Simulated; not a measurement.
All numbers below come from DFT PBE, scalar-relativistic, plane waves, PAW. Settings: cutoff 420 eV, Γ-centred meshes spaced at most about 0.3 Å⁻¹, and about 0.25 Å⁻¹ or finer for metals (2π included), Gaussian smearing. Spin is collinear in cells that carry moments; the others ran without spin or lost their moments.

These are static total energies at zero pressure.

Question: Order these relaxed structures of GeIrPd₃ by energy, lowest first, with the energy over the lowest of them.
A.
(no moments)
```
Ge Pd Ir
1.0
     4.20697   -2.01256    0.00000
     4.20697    2.01256    0.00000
    -3.47464    0.00000    4.46520
Ge Pd Ir
1 3 1
Direct
  0.00499 0.00499 0.00635
  0.17632 0.17632 0.57098
  0.59906 0.59906 0.82150
  0.81513 0.81513 0.43224
  0.40450 0.40450 0.16893
```

B.
(parallel moments up to 0.4 μB)
```
Ge Pd Ir
1.0
     2.84232    0.00000    0.00000
    -1.42116    2.46152    0.00000
     0.00000    0.00000   10.86382
Ge Pd Ir
1 3 1
Direct
  0.33333 0.66667 0.99905
  0.00000 0.00000 0.81527
  0.66667 0.33333 0.18779
  0.33333 0.66667 0.59952
  0.00000 0.00000 0.39838
```

Answer: A (0 meV/atom), B (74 meV/atom). Forms: A Cm; B P3m1. Counting Ir or Pd atoms around Ge (for each partner element, those within 1.25 times its shortest distance or 1.15 times the sum of covalent radii, where it is the nearest in units of that sum or under 1.3): A has Ge 12; B has Ge 6. Both come from invented guesses.

These runs have no spin–orbit coupling, which can matter for Ir. The magnetic state reached may not be the lowest. Cells relaxed within their symmetry can be saddle points. Some candidate types were left out of the draw beforehand, so a known form may be missing.
